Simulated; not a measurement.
CsI built on the NiAs prototype, relaxed with r2SCAN, was run under altered settings. All numbers are computed, without spin polarisation but where a row says otherwise.

```
CELL_PARAMETERS angstrom
5.36363 0.00000 0.00000
-2.68182 4.64504 0.00000
0.00000 0.00000 9.45478
ATOMIC_POSITIONS crystal
Cs 0.00000 0.00000 0.00000
Cs 0.00000 0.00000 0.50000
I 0.33333 0.66667 0.25000
I 0.66667 0.33333 0.75000
```

The base run's other keys:
```yaml
kpoints:
  mp_grid: { grid: [6, 6, 2] }
hamiltonian:
  xc: pbe
scf:
  occupations: { method: fixed }
  n_extra_bands: 5
```

It takes 6 iterations with 4561 plane waves at 420 eV and 14 k points, and leaves a mean stress of +0.25 GPa. The gap over this mesh is 3.880 eV. It ran on 4 threads of Intel(R) Xeon(R) Processor @ 2.50GHz (Skylake/Cascade Lake), on a shared host.

Outcomes, with energy and stress as changes against the base:
```tsv
setting	outcome	ΔF (meV/atom)	Δ mean stress (GPa)	gap on the mesh (eV)	iterations	wall time
scf.mixing.preconditioner: kerker	converged	0.0	0.00	3.880	6	6.8 s
hamiltonian.pseudopotentials: nc (cutoff then 952 eV)	converged	–	0.00	3.877	7	15 s
basis.ecutwfc: 350	converged, warned	+1.7	0.00	3.880	6	5.9 s
hamiltonian.dispersion: d4	converged	-149	-0.47	3.880	6	7.3 s
scf.eigensolver.kind: dense	refused	–	–	–	–	0.7 s
basis.ecutwfc: 750	converged	-0.5	0.00	3.880	6	17 s
basis.ecutwfc: 300	converged, warned	+41	0.00	3.877	6	4.3 s
basis.ecutwfc: 200	converged, warned	+4594	-0.28	3.853	6	3.6 s
scf.occupations: gaussian 0.05	converged	0.0	0.00	3.880	6	6.4 s
scf.mixing.preconditioner: none	converged	0.0	0.00	3.880	6	7.2 s
scf.occupations: cold 0.001	converged	0.0	0.00	3.880	6	7 s
scf.occupations: cold 0.05	converged	0.0	0.00	3.880	6	7.8 s
scf.occupations: tetrahedron	converged, warned	0.0	–	3.880	6	7.5 s
scf.mixing.beta: 0.005	converged	0.0	0.00	3.880	11	8.9 s
```
A dash marks a value that wasn't obtained or can't be compared. Stress is positive in compression. The base took 11 s.

- basis.ecutwfc: 350. 3515 plane waves in place of 4561. The free energy moves by +1.7 meV an atom, the mean stress by 0.00 GPa and the gap on the mesh by 0.000 eV (to 3.880). The basis is too small: these are errors of the cutoff. Warned: cutoff below recommended.
- hamiltonian.dispersion: d4. The free energy moves by -149 meV an atom, the mean stress by -0.47 GPa and the gap on the mesh by 0.000 eV (to 3.880). A pairwise correction adds to energy, forces and stress and leaves the bands alone.
- scf.eigensolver.kind: dense. The input is refused before any iteration. Error: memory limit exceeded: the `scf loop` phase needs 11.60 GiB against the run's memory maximum of 3.60 GiB; largest carriers: dense eigenproblem work in flight 6.51 GiB, dense eigenproblem matrices 4.42 GiB, unmodelled-tail allowance 0.36 GiB, projector tables 0.13 GiB, ion tables 0.06 GiB […]
- basis.ecutwfc: 300. 2805 plane waves in place of 4561. The free energy moves by +41 meV an atom, the mean stress by 0.00 GPa and the gap on the mesh by -0.003 eV (to 3.877). The basis is too small: these are errors of the cutoff. Warned: cutoff below recommended.
- basis.ecutwfc: 200. 1533 plane waves in place of 4561. The free energy moves by +4594 meV an atom, the mean stress by -0.28 GPa and the gap on the mesh by -0.027 eV (to 3.853). The basis is too small: these are errors of the cutoff. Warned: cutoff below recommended.
- scf.occupations: tetrahedron. Energy, stress and gap stay within 1 meV an atom, 0.1 GPa and 0.005 eV of the base. Warned: band table not solved further, tetrahedron derivatives may miss energy slope.

Within 1 meV an atom, 0.1 GPa and 0.005 eV of the base stay: scf.mixing.preconditioner: kerker; basis.ecutwfc: 750; scf.occupations: gaussian 0.05; scf.mixing.preconditioner: none; scf.occupations: cold 0.001; scf.occupations: cold 0.05; scf.occupations: tetrahedron; scf.mixing.beta: 0.005.

No spin-orbit coupling is included; it can move band edges with weight on the heavy atoms by tenths of an eV.
